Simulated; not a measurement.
## Stability checks on a candidate for Ta2O5

The structure comes from a generated guess, relaxed at this level; another structure or a mixture of phases may lie lower.

These are results of DFT PBE, scalar-relativistic, plane waves, PAW, not measurements. Settings of the last relaxation (7-atom cell): 420 eV, 6×6×8 k points, Gaussian smearing of 0.02 eV, no spin polarisation.

```yaml
crystal:
  lattice:
    - [6.61938, 0.00000, 0.00000]
    - [-3.30969, 5.73255, 0.00000]
    - [0.00000, 0.00000, 3.90135]
  atoms:
    - { symbol: Ta, position: [0.33333, 0.66667, 0.50000] }
    - { symbol: Ta, position: [0.66667, 0.33333, 0.50000] }
    - { symbol: O, position: [0.33333, 0.66667, 0.00000] }
    - { symbol: O, position: [0.00000, 0.50000, 0.50000] }
    - { symbol: O, position: [0.50000, 0.50000, 0.50000] }
    - { symbol: O, position: [0.50000, 0.00000, 0.50000] }
    - { symbol: O, position: [0.66667, 0.33333, 0.00000] }
```

The zero of energy is the elements' standard structures at the same level (O₂ as a molecule); no fitted shifts are applied.

Task: These tests were run: energy against the elements; phonons on a 1×1×2 q mesh. What do they show?

Result:

```
                       test                            result
energy against the elements                    −2.770 eV/atom
  phonons on a 1×1×2 q mesh  imaginary modes down to 43i cm⁻¹
```

It fails one test: phonons on a 1×1×2 q mesh. So it isn't even a local minimum.

These runs have no spin–orbit coupling, which can matter for Ta. The run for the phonons used a 6×6×8 k mesh.

Wall times, where recorded: PBE single point (7 atoms), 0.91 s; PBE cell relaxation (7 atoms), 6 s; PBE phonon run, 5 min. They ran on 4 threads of Arm Neoverse V1. Launch command: `dft run input.yaml --threads 4 --pin off --max-ram 8192MiB --backend cpu --events-out ev --progress --plain --runs-dir out`. The times give a sense of scale, and aren't a controlled comparison. The hosts were shared with other jobs. The program was a development build.
